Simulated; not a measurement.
Input

```yaml
crystal:
  lattice:
    - [-1.9594876911, 1.9594876911, 1.9594876911]
    - [1.9594876911, -1.9594876911, 1.9594876911]
    - [1.9594876911, 1.9594876911, -1.9594876911]
  atoms:
    - { symbol: Bi, position: [0.0, 0.0, 0.0] }
hamiltonian:
  xc: pbesol
  pseudopotentials:
    kind: paw
    paw:
      Bi: "pseudopotentials/Bi.paw"
basis:
  ecutwfc: 420
  fft_grid_basis: typed
kpoints:
  mp_grid: { grid: [19, 19, 19], shift: [0, 0, 0] }
magnetization:
  spin_polarized: false
scf:
  occupations: { method: fermi_dirac, width: 0.1 }
```

Output

```
Warning: the record states the generating functional pbe (its physics header spells it `PBE`), which answers neither for hamiltonian.xc's functional nor for the pbesol family's — results may be inconsistent (PPs are generated against a specific XC)
Engine: dft, aarch64-unknown-linux-gnu
Pseudopotentials: kind: paw
Pseudopotential: Bi, paw, valence charge 15, recommended cutoff 420 eV (normal) 
Functional definition: PBEsol
  exchange = pbesol_x
  correlation = pbesol_c
Crystal: 1 atoms, lattice volume = 30.095 Å³
Basis set: ecut = 420 eV, 603 PW (Γ)
Bands: 12, of which v1, the nominal top of the filled ones, is band 8 counted from 1 (7 counted from 0)
Symmetry: 48 space group operations
Space group: Im-3m (ITA 229), of the structure as read, at distance tolerance 3.1e-5 Å
k-points: 220 of 6859
Non-local potential: Bi, projectors of the file, l = 0: 2, l = 1: 2, l = 2: 2, l = 3: 2
PAW form: soft (Blöchl's): semilocal exchange-correlation on the pseudo side does not see the compensation charge
PAW frozen core: Bi, regenerated for the run's functional, and the local potential with it (the file was generated under x = pbe(κ = 0.804, μ = 0.2195149727645171), c = pbe(β = 0.06672455060314922))
PAW one-centre angular grid: Bi, 590 points (default); XC on 64 Gauss nodes
Initial density: superposition of atomic densities (neutral atoms: chi_scale 0, normalization atom), corrected by the library's trained network
Initial wavefunctions: pseudopotential atomic-orbital guess
Functional: x = pbesol(κ = 0.804, μ = 0.12345679012345678), c = pbesol(β = 0.046)
SCF iter   1: F=—  HF=-12241.930520 eV  |F-HF|=—  |Δ(HF+E_count)|=         —  Δρ=9.19e-4  dr2=1.69e-4  ethr=1.77e-3  ⟨swp⟩=5.2  Hψ=15041  notcnv=0
SCF iter   2: F=—  HF=-12241.929918 eV  |F-HF|=—  |Δ(HF+E_count)|=   6.02e-4  Δρ=7.16e-4  dr2=1.13e-4  ethr=1.13e-6  ⟨swp⟩=2.5  Hψ=6267  notcnv=0
SCF iter   3: F=—  HF=-12241.929912 eV  |F-HF|=—  |Δ(HF+E_count)|=   6.15e-6  Δρ=4.19e-4  dr2=3.05e-5  ethr=7.55e-7  ⟨swp⟩=2.0  Hψ=4266  notcnv=0
SCF iter   4: F=—  HF=-12241.929896 eV  |F-HF|=—  |Δ(HF+E_count)|=   1.61e-5  Δρ=1.85e-4  dr2=5.29e-6  ethr=2.03e-7  ⟨swp⟩=2.8  Hψ=4572  notcnv=0
iter 5 did not close the SCF: its close was put off for the readings that it lacked (scf_convergence_deferred on its scf_iter line)
SCF iter   5: F=-12241.929892 eV  HF=-12241.929892 eV  |F-HF|=4.87e-8  |Δ(HF+E_count)|=   3.86e-6  Δρ=2.14e-5  dr2=8.74e-8  ethr=3.52e-8  ⟨swp⟩=2.0  Hψ=4241  notcnv=0
SCF iter   6: F=-12241.929892 eV  HF=-12241.929892 eV  |F-HF|=1.81e-8  |Δ(HF+E_count)|=   2.61e-8  Δρ=8.84e-6  dr2=2.03e-8  ethr=5.83e-10  ⟨swp⟩=1.1  Hψ=7796  notcnv=0
SCF 1 converged in 6 iterations: F = -12241.929892 eV  dr2 = 2.03e-8
SCF converged after 6 iterations
Free energy (F): -12241.929892 eV
Harris-Foulkes:  -12241.929892 eV  (|F-HF|=1.81e-8)
Internal energy: -12241.910549 eV  (E = F + TS)
E sigma→0 (E₀):  -12241.920221 eV
Entropy (-TS):   -0.019342 eV (-19.342 meV/atom)
Fermi energy:    12.127813 eV
--- Per-component energies (eV) ---
  E_band       = -76.223739
  E_kinetic    = 302.727960
  E_local      = -1375.489579  (includes V_loc(G=0)·N_el)
  E_nonlocal   = 561.958033
  E_hartree    = 433.154536
  E_xc         = -150.570593
  E_vxc        = -144.520755  (∫ρ·V_xc dr)
  E_paw        = -10509.455091  (= ΣΔE_a)
  E_vpaw       = -287.213610  (= ΣTr[D̂ρ^β])
  E_aug_tail   = -0.000465  (compensation charges beyond the density's cutoff)
  E_ewald      = -1504.325102
  E_core_change = 0.089752  (= ΣΔE_core)
  E_smearing   = -0.019342  (= −TS)
  E_closure    = -0.000000  (closes the sum)
  Σ components = -12241.929892   (vs F -12241.929892, Δ=0.00e0)
```

Launched by

```sh
dft run input.yaml --threads 2 --pin off --max-ram 5120MiB --backend cpu --events-out ev --progress --plain --runs-dir out
```

On 2 threads of Arm Neoverse V2 (shared host) this took about 1.4 s of wall time and 2.6 s of CPU time.
